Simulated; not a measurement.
# Two states of NiCl$_{2}$

```yaml
crystal:
  lattice:
    - [5.76104, 0.00000, 0.00000]
    - [0.00000, 5.76104, 0.00000]
    - [0.00000, 0.00000, 3.78703]
  atoms:
    - { symbol: Ni, position: [0.00000, 0.00000, 0.00000] }
    - { symbol: Ni, position: [0.50000, 0.50000, 0.50000] }
    - { symbol: Cl, position: [0.30400, 0.30400, 0.00000] }
    - { symbol: Cl, position: [0.69600, 0.69600, 0.00000] }
    - { symbol: Cl, position: [0.80400, 0.19600, 0.50000] }
    - { symbol: Cl, position: [0.19600, 0.80400, 0.50000] }
```

The numbers come from plane-wave PAW DFT: PBE, with U_eff = 2.79 eV on Ni d (all-electron-ortho-atomic projectors), 420 eV, 4×4×6 Γ-centred k points, gaussian occupations (width 0.0258 eV). Nothing was relaxed.

State A: Ni1 down, Ni2 up (collinear spin). State B: Ni1 up, Ni2 up (collinear spin).

Task: Which state is lower, and how do they differ?

Result: State A is lower by 22.1 meV an atom at zero smearing.

| state | free energy (meV/atom) | largest moment in a small sphere (μB) | net moment (μB/cell) | gap on mesh (eV) | pressure (GPa) | largest force (eV/Å) |
| --- | --- | --- | --- | --- | --- | --- |
| A | 0.0 | 1.58 | 0.00 | 1.55 | -3.3 | 0.13 |
| B | 22.1 | 1.64 | 4.00 | 1.19 | -2.8 | 0.13 |

Origin: a known structure type with other elements, at an estimated volume, so it need not be a known compound. Caveats: gaps of Fe, Co and Ni magnets come out low on these datasets.

Of two timed runs behind this (inputs of 6 atoms), the shorter took 56 s of wall time and the longer 3.1 min, on one thread (processor not recorded). The program was a development build.
